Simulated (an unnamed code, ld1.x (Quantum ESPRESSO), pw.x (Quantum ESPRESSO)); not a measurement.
# beryllium: does the TM potential hold in the solid?

Be (Z = 4), norm-conserving Troullier–Martins (Kleinman–Bylander form), made with ld1.x (Quantum ESPRESSO) 7.5 (PBE, scalar-relativistic). Core [He], reference 2s2 2p0. Waves: 2s (bound): rc 1.85 bohr; 3d channel at 0.05 Ry: rc 2.75 bohr; 2p (bound, empty): rc 2.55 bohr. Local part: the p channel. Core correction: a·sin(br)/r model core inside 0.90 bohr.

Crystal test: bcc Be in pw.x 7.5, no spin, 18³ k-points, Fermi–Dirac smearing 0.01 Ry, cutoffs 50/200 Ry. The reference is all-electron LAPW (unnamed code) with the same functional, mesh and smearing; V0 and B0 come from Birch–Murnaghan fits to the pressures at five volumes. Errors are pseudo minus all-electron; Δ is the rms difference of the E(V) curves that follow from these fits, minima aligned, over ±6 % about the mean V0. Mesh and smearing are coarse, so the numbers serve the comparison and aren't converged zero-temperature values; the lattice is a test structure that the element need not adopt.

All-electron: a0 = 2.501 Å (V0 = 7.82 Å³/atom), B0 = 122.0 GPa.

Question: How far does the potential miss the all-electron equation of state?

Answer: mean pressure error (GPa): -1.92; a0 (Å): 2.488; a0 error (%): -0.55; B0 error (%): -3.1; Δ (meV/atom): 3.4. The largest radius (2.75 bohr) exceeds half the bond length (2.05 bohr), so the spheres overlap, which is one possible source of error among others. This is a poor potential for the solid.

| V (Å³/atom) | P all-electron (GPa) | P pseudo (GPa) |
| --- | --- | --- |
| 7.430 | 6.89 | 4.42 |
| 7.625 | 3.27 | 1.12 |
| 7.821 | 0.04 | -1.86 |
| 8.017 | -2.85 | -4.50 |
| 8.212 | -5.43 | -6.87 |

Question: At the middle volume, how do free energy and pressure move when the wave cutoff is lowered (ecutrho kept at four times it)?

Answer:

```csv
cutoff (Ry),shift of F (meV/atom),shift of P (GPa)
22,+21.7,+0.44
30,+7.0,-0.19
40,+2.0,+0.12
```

Input at the middle volume:

```
&control
  calculation='scf', prefix='x', pseudo_dir='./', outdir='./tmp', tstress=.true., disk_io='low'
/
&system
  ibrav=0, nat=1, ntyp=1, ecutwfc=50, ecutrho=200, nbnd=8,
  occupations='smearing', smearing='fd', degauss=0.01
/
&electrons
  conv_thr=1e-09, mixing_beta=0.4, electron_maxstep=70
/
ATOMIC_SPECIES
Be 1.0 Be.UPF
CELL_PARAMETERS angstrom
  -1.25045317 1.25045317 1.25045317
  1.25045317 -1.25045317 1.25045317
  1.25045317 1.25045317 -1.25045317
ATOMIC_POSITIONS crystal
Be 0.0000 0.0000 0.0000
K_POINTS automatic
18 18 18 0 0 0
```

```bash
pw.x < Be.scf.in > Be.scf.out
```

Lines of the output:

```
Message from routine setup:
     using ibrav=0 with symmetry is DISCOURAGED, use correct ibrav instead
     lattice parameter (alat)  =       4.0929  a.u.
     unit-cell volume          =      52.7787 (a.u.)^3
     number of electrons       =         2.00
     number of Kohn-Sham states=            8
     kinetic-energy cutoff     =      50.0000  Ry
     charge density cutoff     =     200.0000  Ry
     scf convergence threshold =      1.0E-09
     Exchange-correlation= PBE
     number of k points=   195  Fermi-Dirac smearing, width (Ry)=  0.0100
     iteration #  1     ecut=    50.00 Ry     beta= 0.40
     total energy              =      -2.68375295 Ry
     estimated scf accuracy    <       0.00020640 Ry
     iteration #  2     ecut=    50.00 Ry     beta= 0.40
     total energy              =      -2.68376953 Ry
     estimated scf accuracy    <       0.00007085 Ry
     iteration #  3     ecut=    50.00 Ry     beta= 0.40
     total energy              =      -2.68377364 Ry
     estimated scf accuracy    <       0.00000029 Ry
     iteration #  4     ecut=    50.00 Ry     beta= 0.40
     the Fermi energy is     8.9817 ev
!    total energy              =      -2.68377368 Ry
     estimated scf accuracy    <          7.3E-11 Ry
     smearing contrib. (-TS)   =      -0.00063414 Ry
     The total energy is F=E-TS. E is the sum of the following terms:
     one-electron contribution =       2.03360349 Ry
     hartree contribution      =       0.00193672 Ry
     xc contribution           =      -1.63851735 Ry
     ewald contribution        =      -3.08016240 Ry
     convergence has been achieved in   4 iterations
          total   stress  (Ry/bohr**3)                   (kbar)     P=      -18.56
```

The run at the middle volume (195 k-points, 4 iterations) took about 1.9 s on one core of a shared host (AMD EPYC 9R45, 192 threads, 1484 GiB, load 12).
